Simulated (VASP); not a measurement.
# CeS (Fm-3m) in VASP: further runs

Runs on CeS. Level: PBEsol+U. Tasks: single point.

Program: VASP 6.6.1. These are calculated values, not measurements. Logs are shortened: lines on timing, memory, paths and dates and some standing lists are left out, and cuts for length are marked.

### Step 1. The structure

The structure is cubic, space group Fm-3m (No. 225). The conventional cell has a = 5.766 Å, b = 5.766 Å, c = 5.766 Å, α = 90.00°, β = 90.00°, γ = 90.00°. Ce (site symmetry m-3m) is surrounded by 6 S at 2.88 Å. S (site symmetry m-3m) has 6 Ce at 2.88 Å as nearest neighbours.

The cell comes from a database or a generator and needn't be the stable form of this composition.

### Step 2. Single point, PBEsol+U, collinear spin, typed start

The input, INCAR:

```
ALGO     = Normal         # electronic algorithm
EDIFF    = 1E-7           # SCF threshold, eV
ENCUT    = 520            # plane-wave cutoff, eV
GGA      = PS             # functional
ISIF     = 2              # what is computed and relaxed
ISMEAR   = 0              # smearing method
ISPIN    = 2              # spin polarisation
LASPH    = T              # aspherical terms in the spheres
LCHARG   = F              # write CHGCAR
LDAU     = T              # DFT+U
LDAUJ    = 0 0          
LDAUL    = 3 -1           # shell
LDAUPRINT= 1            
LDAUTYPE = 2            
LDAUU    = 8 0            # U, eV
LMAXMIX  = 6              # l up to which the mixer works
LORBIT   = 11             # projections on sites
LREAL    = F              # projectors in reciprocal space
LWAVE    = F              # write WAVECAR
MAGMOM   = 1 0            # initial moments
NBANDS   = 20             # bands
NELM     = 150            # most SCF steps
PREC     = Accurate       # precision mode
SIGMA    = 0.05           # smearing width, eV
```

The input, KPOINTS:

```
k-points
0
Gamma
  6 6 6
```

The input, POSCAR:

```
CeS
1.0
    0.0000000000      2.8830000200      2.8830000200
    2.8830000200      0.0000000000      2.8830000200
    2.8830000200      2.8830000200      0.0000000000
Ce S
1 1
Direct
    0.5000000000      0.5000000000      0.5000000000
    0.0000000000      0.0000000000      0.0000000000
```

Potentials or basis: VASP PAW PBE potentials, release 64 (Ce, S).

Command:

```
$ cat potpaw_PBE.64/Ce/POTCAR potpaw_PBE.64/S/POTCAR > POTCAR
$ mpirun -np 1 vasp_std > vasp.out
```

OUTCAR:

```text
EDIFF = 1E-7
   ENCUT = 520
   GGA = PS
   ISIF = 2
   ISMEAR = 0
   ISPIN = 2
   LASPH = T
   LORBIT = 11
   LREAL = F
   NELM = 150
   PREC = Accurate

 ion  position               nearest neighbor table
   1  0.500  0.500  0.500-   2 2.88   2 2.88   2 2.88   2 2.88   2 2.88   2 2.88
   2  0.000  0.000  0.000-   1 2.88   1 2.88   1 2.88   1 2.88   1 2.88   1 2.88

  LATTYP: Found a face centered cubic cell.
 ALAT       =     5.7660000400

  Lattice vectors:

 A1 = (   0.0000000000,   2.8830000200,   2.8830000200)
 A2 = (   2.8830000200,   0.0000000000,   2.8830000200)
 A3 = (   2.8830000200,   2.8830000200,   0.0000000000)

Analysis of symmetry for initial positions (statically):
=====================================================================
 Subroutine PRICEL returns:
 Original cell was already a primitive cell.

 Routine SETGRP: Setting up the symmetry group for a
 face centered cubic supercell.

 Subroutine GETGRP returns: Found 48 space group operations
 (whereof 48 operations were pure point group operations)
 out of a pool of 48 trial point group operations.

The static configuration has the point symmetry O_h .

Analysis of symmetry for dynamics (positions and initial velocities):
=====================================================================
 Subroutine PRICEL returns:
 Original cell was already a primitive cell.

 Routine SETGRP: Setting up the symmetry group for a
 face centered cubic supercell.

 Subroutine GETGRP returns: Found 48 space group operations
 (whereof 48 operations were pure point group operations)
 out of a pool of 48 trial point group operations.

The dynamic configuration has the point symmetry O_h .

Analysis of structural, dynamic, and magnetic symmetry:
=====================================================================
 Subroutine PRICEL returns:
 Original cell was already a primitive cell.

 Routine SETGRP: Setting up the symmetry group for a
 face centered cubic supercell.

 Subroutine GETGRP returns: Found 48 space group operations
 (whereof 48 operations were pure point group operations)
 out of a pool of 48 trial point group operations.

The overall configuration has the point symmetry O_h .

 Subroutine INISYM returns: Found 48 space group operations
 (whereof 48 operations are pure point group operations),
 and found     1 'primitive' translations

----------------------------------------------------------------------------------------

                                     Primitive cell

  volume of cell :      47.9252

  direct lattice vectors                    reciprocal lattice vectors
     0.000000000  2.883000020  2.883000020    -0.173430453  0.173430453  0.173430453
     2.883000020  0.000000000  2.883000020     0.173430453 -0.173430453  0.173430453
     2.883000020  2.883000020  0.000000000     0.173430453  0.173430453 -0.173430453

  length of vectors
     4.077177729  4.077177729  4.077177729     0.300390356  0.300390356  0.300390356

  position of ions in fractional coordinates (direct lattice)
     0.500000000  0.500000000  0.500000000
     0.000000000  0.000000000  0.000000000

  ion indices of the primitive-cell ions
   primitive index   ion index
                 1           1
                 2           2

----------------------------------------------------------------------------------------

 KPOINTS: k-points
[... 77 lines left out ...]
   IMIX   =      4    mixing-type and parameters
     AMIX     =   0.40;   BMIX     =  1.00
     AMIX_MAG =   1.60;   BMIX_MAG =  1.00
  volume/ion in A,a.u.               =      23.96       161.71
  Fermi-wavevector in a.u.,A,eV,Ry     =   1.181166  2.232081 18.982218  1.395154
  Thomas-Fermi vector in A             =   2.317445
   LORBIT       =     11    0 simple, 1 ext, 2 COOP (PROOUT), +10 PAW based schemes
 LDA+U is selected, type is set to LDAUTYPE =  2
   angular momentum for each species LDAUL =     3   -1
   U (eV)           for each species LDAUU =   8.0  0.0
   J (eV)           for each species LDAUJ =   0.0  0.0
   GGA     = PS    functional components
   LHFCALC =     F    Hartree Fock is set to
   AEXX    =    0.0000 exact exchange contribution
   IVDW    =     0    specifies the selected vdW correction
   LEPSILON=     F    determine dielectric tensor
   LRPA    =     F    only Hartree local field effects (RPA)
 spin polarized calculation
 Gauss-broadening in eV      SIGMA  =   0.05
  energy-cutoff  :      520.00
  volume of cell :       47.93
 maximum number of plane-waves:      1308
   NGX = 15   NGY = 15   NGZ = 15

atom =   1  type =  1  l = 3

 onsite density matrix

spin component  1

  0.1569  0.0000  0.1169 -0.0000 -0.0000  0.0000  0.0000
  0.0000  0.0088 -0.0000 -0.0000  0.0000 -0.0000 -0.0000
  0.1169 -0.0000  0.0965 -0.0000  0.0000  0.0000 -0.0000
 -0.0000 -0.0000 -0.0000  0.2474  0.0000  0.0000 -0.0000
 -0.0000  0.0000  0.0000  0.0000  0.0965 -0.0000 -0.1169
  0.0000 -0.0000  0.0000  0.0000 -0.0000  0.0060  0.0000
[... 21 lines left out ...]
  o =  0.0088  v =  0.0000 -1.0000  0.0000 -0.0000  0.0000  0.0000  0.0000  0.0000  0.0000  0.0000  0.0000  0.0000  0.0000  0.0000      0.0000  0.0000  0.0000  0.0000  0.0000  0.0000  0.0000  0.0000  0.0000  0.0000  0.0000  0.0000  0.0000  0.0000
  o =  0.0113  v =  0.0000  0.0000  0.0000  0.0000  0.0000  0.0000  0.0000  0.0068 -0.0000  0.0053  1.0000  0.0003  0.0000 -0.0003      0.0000  0.0000  0.0000  0.0000  0.0000  0.0000  0.0000  0.0000  0.0000  0.0000  0.0000  0.0000  0.0000  0.0000
  o =  0.0113  v =  0.0000  0.0000  0.0000  0.0000  0.0000  0.0000  0.0000  0.7646 -0.0000  0.5922 -0.0084  0.1557 -0.0000 -0.2010      0.0000  0.0000  0.0000  0.0000  0.0000  0.0000  0.0000  0.0000  0.0000  0.0000  0.0000  0.0000  0.0000  0.0000
  o =  0.0113  v =  0.0000  0.0000  0.0000  0.0000  0.0000  0.0000  0.0000  0.2010  0.0000  0.1557 -0.0018 -0.5923  0.0000  0.7646      0.0000  0.0000  0.0000  0.0000  0.0000  0.0000  0.0000  0.0000  0.0000  0.0000  0.0000  0.0000  0.0000  0.0000
  o =  0.2474  v =  0.0000  0.0000 -0.0000 -0.9962 -0.0534 -0.0000  0.0690  0.0000  0.0000  0.0000  0.0000  0.0000  0.0000  0.0000      0.0000  0.0000  0.0000  0.0000  0.0000  0.0000  0.0000  0.0000  0.0000  0.0000  0.0000  0.0000  0.0000  0.0000
  o =  0.2474  v = -0.7906  0.0000 -0.6124  0.0000  0.0000 -0.0000 -0.0000  0.0000  0.0000  0.0000  0.0000  0.0000  0.0000  0.0000      0.0000  0.0000  0.0000  0.0000  0.0000  0.0000  0.0000  0.0000  0.0000  0.0000  0.0000  0.0000  0.0000  0.0000
  o =  0.2474  v =  0.0000  0.0000 -0.0000  0.0873 -0.6100 -0.0000  0.7876  0.0000  0.0000  0.0000  0.0000  0.0000  0.0000  0.0000      0.0000  0.0000  0.0000  0.0000  0.0000  0.0000  0.0000  0.0000  0.0000  0.0000  0.0000  0.0000  0.0000  0.0000

 number of electron      18.0000000 magnetization       0.9761078

 Free energy of the ion-electron system (eV)
  ---------------------------------------------------
  ext. energy  EPLUGINS =         0.00000000
  ---------------------------------------------------
  free energy    TOTEN  =       -11.99975010 eV

  energy without entropy =      -11.99224599  energy(sigma->0) =      -11.99599805

 E-fermi :   8.4214     XC(G=0): -10.6334

 val. band max:        8.3569918198   @ k =  -0.3333   0.5000   0.1667
 cond. band min:       8.4222348122   @ k =   0.5000   0.3333   0.0000
 fundamental gap:      0.0652429924
 Fermi energy:         8.4214030732

 spin component 1

 k-point     1 :       0.0000    0.0000    0.0000
  band No.  band energies     occupation
      1     -27.9488      1.00000
      2     -10.3266      1.00000
      3     -10.3266      1.00000
      4     -10.3266      1.00000
      5      -5.8860      1.00000
      6       4.9000      1.00000
[... 344 lines left out ...]
      6       3.6247      1.00000
[... 12 lines left out ...]
     19      12.0133      0.00000
     20      12.0686      0.00000
 Fermi energy:         8.4214030732

 spin component 2

 k-point     1 :       0.0000    0.0000    0.0000
  band No.  band energies     occupation
      1     -27.5585      1.00000
      2      -9.9928      1.00000
      3      -9.9928      1.00000
      4      -9.9928      1.00000
      5      -5.8671      1.00000
      6       5.0951      1.00000
[... 357 lines left out ...]
     19      12.2709      0.00000
     20      12.3206      0.00000

------------------------ aborting loop because EDIFF is reached ----------------------------------------

  FORCE on cell =-STRESS in cart. coord.  units (eV):
  Direction    XX          YY          ZZ          XY          YZ          ZX
  --------------------------------------------------------------------------------------
  -------------------------------------------------------------------------------------
  Total       -1.6664990     -1.6664990     -1.6664990     -0.0000000     -0.0000000      0.0000000
  in kB      -55.7123786    -55.7123786    -55.7123786     -0.0000000     -0.0000000      0.0000000
  external PRESSURE =     -55.7123786 kB  Pullay stress =       0.0000000 kB

 VOLUME and BASIS-vectors are now :
 -----------------------------------------------------------------------------
  energy-cutoff  :      520.00
  volume of cell :       47.93
      direct lattice vectors                 reciprocal lattice vectors
     0.000000000  2.883000020  2.883000020    -0.173430453  0.173430453  0.173430453
     2.883000020  0.000000000  2.883000020     0.173430453 -0.173430453  0.173430453
     2.883000020  2.883000020  0.000000000     0.173430453  0.173430453 -0.173430453

 POSITION                                       TOTAL-FORCE (eV/Angst)
 -----------------------------------------------------------------------------------
      2.88300      2.88300      2.88300        -0.000000      0.000000     -0.000000
      0.00000      0.00000      0.00000         0.000000     -0.000000      0.000000
 -----------------------------------------------------------------------------------
    total drift:                               -0.000000     -0.000000      0.000000

  FREE ENERGIE OF THE ION-ELECTRON SYSTEM (eV)
  ---------------------------------------------------
  free  energy   TOTEN  =       -11.9997500981 eV

  energy  without entropy=      -11.9922459934  energy(sigma->0) =      -11.99599805

 total charge

# of ion       s       p       d       f       tot
--------------------------------------------------
    1        1.994   5.705   0.970   0.817   9.485
    2        1.314   2.399   0.000   0.000   3.713
--------------------------------------------------
tot          3.308   8.105   0.970   0.817  13.199

 magnetization (x)

# of ion       s       p       d       f       tot
--------------------------------------------------
    1       -0.002  -0.002   0.094   0.717   0.807
    2       -0.003  -0.024   0.000   0.000  -0.027
--------------------------------------------------
tot         -0.005  -0.026   0.094   0.717   0.780
```

Wall time 1.8 min (1 thread of Intel Xeon Platinum 8375C at 2.90GHz (Ice Lake), shared host); peak memory 0.21 GiB.

Results:

```
Free energy                                           : -11.9998 eV
Pressure                                              : -5.6 GPa
Band gap on the k mesh                                : none (metal or under the smearing width)
Net moment                                            : 0.98 μB per cell
Site moments                                          : Ce +0.81; S -0.03 μB
Valence electrons inside the program's atomic spheres : Ce 9.48; S 3.71
```

Levels at points of the mesh, in eV from the Fermi level:
Spin up:
| k point | band 7 | band 8 | band 9 | band 10 | band 11 | band 12 |
| --- | --- | --- | --- | --- | --- | --- |
| (0.00, 0.00, 0.00) | -3.52 | -3.52 | -0.51 | -0.51 | -0.51 | 0.41 |
| (0.50, 0.00, 0.00) | -5.17 | -5.17 | -0.14 | 0.08 | 0.08 | 1.78 |
| (0.50, 0.50, 0.00) | -3.63 | -3.63 | -2.56 | 0.02 | 0.29 | 0.29 |
Spin down:
| k point | band 6 | band 7 | band 8 | band 9 | band 10 | band 11 | band 12 | band 13 |
| --- | --- | --- | --- | --- | --- | --- | --- | --- |
| (0.00, 0.00, 0.00) | -3.33 | -3.33 | -3.33 | -0.29 | -0.29 | -0.29 | 0.64 | 0.64 |
| (0.50, 0.00, 0.00) | -6.22 | -5.10 | -5.10 | 1.61 | 2.14 | 2.14 | 2.45 | 2.58 |
| (0.50, 0.50, 0.00) | -4.15 | -3.54 | -3.54 | -2.31 | 1.95 | 2.33 | 2.44 | 2.48 |

Eigenvalues of the final occupation matrices:
| site | spin | trace | eigenvalues |
| --- | --- | --- | --- |
| site 1 f | 1 | 0.77 | 0.01 0.01 0.01 0.01 0.25 0.25 0.25 |
| site 1 f | 2 | 0.05 | 0.00 0.00 0.00 0.00 0.01 0.01 0.01 |

Caveat: the magnetic or orbital state may not be the lowest; the PAW data sets were made with another functional, which shifts forces and pressure a little; spin-orbit coupling is left out, which moves the levels of the heavy elements.

### Step 3. Single point, PBEsol+U, collinear spin, twin_end start

The input, INCAR:

```
  PREC = Accurate
  ENCUT = 520
  EDIFF = 1E-7
  ISMEAR = 0
  SIGMA = 0.05
  LREAL = False
  LASPH = True
  NELM = 150
  ALGO = Fast
  ISIF = 2
  LWAVE = False
  LCHARG = True
  ISPIN = 2
  MAGMOM = 1.07 -0.01
  LORBIT = 11
  LMAXMIX = 6
  LDAU = True
  LDAUTYPE = 2
  LDAUL = 3 -1
  LDAUU = 8 0
  LDAUJ = 0 0
  LDAUPRINT = 1
  GGA = PS
  LELF = True
  LVHAR = True
  NBANDS = 20
```

The input, KPOINTS:

```
Automatic mesh
0
Gamma
  6 6 6
```

POSCAR is that of step 2.

Potentials or basis: VASP PAW PBE potentials, release 64 (Ce, S).

Command:

```
$ cat potpaw_PBE.64/Ce/POTCAR potpaw_PBE.64/S/POTCAR > POTCAR
$ mpirun -np 1 vasp_std > vasp.out
```

It took 3.7 min on 1 thread of Intel Xeon Platinum 8375C at 2.90GHz (Ice Lake), shared host; peak memory 0.21 GiB.

Results (log left out):

```
Free energy                                           : -11.9997 eV
Pressure                                              : -5.6 GPa
Band gap on the k mesh                                : none (metal or under the smearing width)
Net moment                                            : 0.98 μB per cell
Site moments                                          : Ce +0.81; S -0.03 μB
Valence electrons inside the program's atomic spheres : Ce 9.48; S 3.71
```

Levels at points of the mesh, in eV from the Fermi level:
Spin up:
```csv
k point,band 7,band 8,band 9,band 10,band 11,band 12
"(0.00, 0.00, 0.00)",-3.52,-3.52,-0.51,-0.51,-0.51,0.41
"(0.50, 0.00, 0.00)",-5.17,-5.17,-0.14,0.09,0.09,1.78
"(0.50, 0.50, 0.00)",-3.63,-3.63,-2.56,0.02,0.29,0.29
```
Spin down:
| k point | band 7 | band 8 | band 9 | band 10 | band 11 | band 12 |
| --- | --- | --- | --- | --- | --- | --- |
| (0.00, 0.00, 0.00) | -3.33 | -3.33 | -0.29 | -0.29 | -0.29 | 0.64 |
| (0.50, 0.00, 0.00) | -5.10 | -5.10 | 1.61 | 2.14 | 2.14 | 2.45 |
| (0.50, 0.50, 0.00) | -3.54 | -3.54 | -2.31 | 1.95 | 2.33 | 2.44 |

Eigenvalues of the final occupation matrices:
| site | spin | trace | eigenvalues |
| --- | --- | --- | --- |
| site 1 f | 1 | 0.77 | 0.01 0.01 0.01 0.01 0.25 0.25 0.25 |
| site 1 f | 2 | 0.05 | 0.00 0.00 0.00 0.00 0.01 0.01 0.01 |

Caveat: the magnetic or orbital state may not be the lowest; the PAW data sets were made with another functional, which shifts forces and pressure a little; spin-orbit coupling is left out, which moves the levels of the heavy elements.

### Step 4. Single point, PBEsol+U, collinear spin, twin_end start

The input, INCAR:

```
ALGO = Normal
EDIFF = 1E-7
ENCUT = 520
GGA = PS
ISIF = 2
ISMEAR = 0
ISPIN = 2
LASPH = T
LCHARG = T
LDAU = T
LDAUJ = 0 0
LDAUL = 3 -1
LDAUPRINT = 1
LDAUTYPE = 2
LDAUU = 8 0
LELF = T
LMAXMIX = 6
LORBIT = 11
LREAL = F
LVHAR = T
LWAVE = F
MAGMOM = 1.07 -0.01
NBANDS = 20
NELM = 150
PREC = Accurate
SIGMA = 0.05
```

The input, KPOINTS:

```
k-points
0
Gamma
  6 6 6
```

POSCAR is that of step 3.

Command:

```
$ cat potpaw_PBE.64/Ce/POTCAR potpaw_PBE.64/S/POTCAR > POTCAR
$ mpirun -np 1 vasp_std > vasp.out
```

It took 82 s on 1 thread of Intel Xeon Platinum 8375C at 2.90GHz (Ice Lake), shared host; peak memory 0.21 GiB.

It converged, with:

| Property | Result |
| --- | --- |
| Free energy | -11.9998 eV |
| Pressure | -5.6 GPa |
| Band gap on the k mesh | none (metal or under the smearing width) |
| Net moment | 0.98 μB per cell |
| Site moments | Ce +0.81; S -0.03 μB |
| Valence electrons inside the program's atomic spheres | Ce 9.48; S 3.71 |

Levels at points of the mesh, in eV from the Fermi level:
Spin up:
```
           k point  band 5  band 6  band 7  band 8  band 9  band 10  band 11  band 12  band 13  band 14
(0.00, 0.00, 0.00)  -14.31   -3.52   -3.52   -3.52   -0.51    -0.51    -0.51     0.41     0.41     0.69
(0.50, 0.00, 0.00)  -12.92   -6.34   -5.17   -5.17   -0.14     0.08     0.08     1.78     1.82     1.82
(0.50, 0.50, 0.00)  -14.10   -4.25   -3.63   -3.63   -2.56     0.02     0.29     0.29     1.71     1.97
```
Spin down:
```csv
k point,band 5,band 6,band 7,band 8,band 9,band 10,band 11,band 12,band 13,band 14
"(0.00, 0.00, 0.00)",-14.29,-3.33,-3.33,-3.33,-0.29,-0.29,-0.29,0.64,0.64,1.35
"(0.50, 0.00, 0.00)",-12.87,-6.22,-5.10,-5.10,1.61,2.14,2.14,2.45,2.58,2.58
"(0.50, 0.50, 0.00)",-14.10,-4.15,-3.54,-3.54,-2.31,1.95,2.33,2.44,2.48,2.48
```

Eigenvalues of the final occupation matrices:
```
    site  spin  trace                         eigenvalues
site 1 f     1   0.77  0.01 0.01 0.01 0.01 0.25 0.25 0.25
site 1 f     2   0.05  0.00 0.00 0.00 0.00 0.01 0.01 0.01
```

Caveat: the magnetic or orbital state may not be the lowest; the PAW data sets were made with another functional, which shifts forces and pressure a little; spin-orbit coupling is left out, which moves the levels of the heavy elements. The state reached can hang on the start; a lower one may exist.
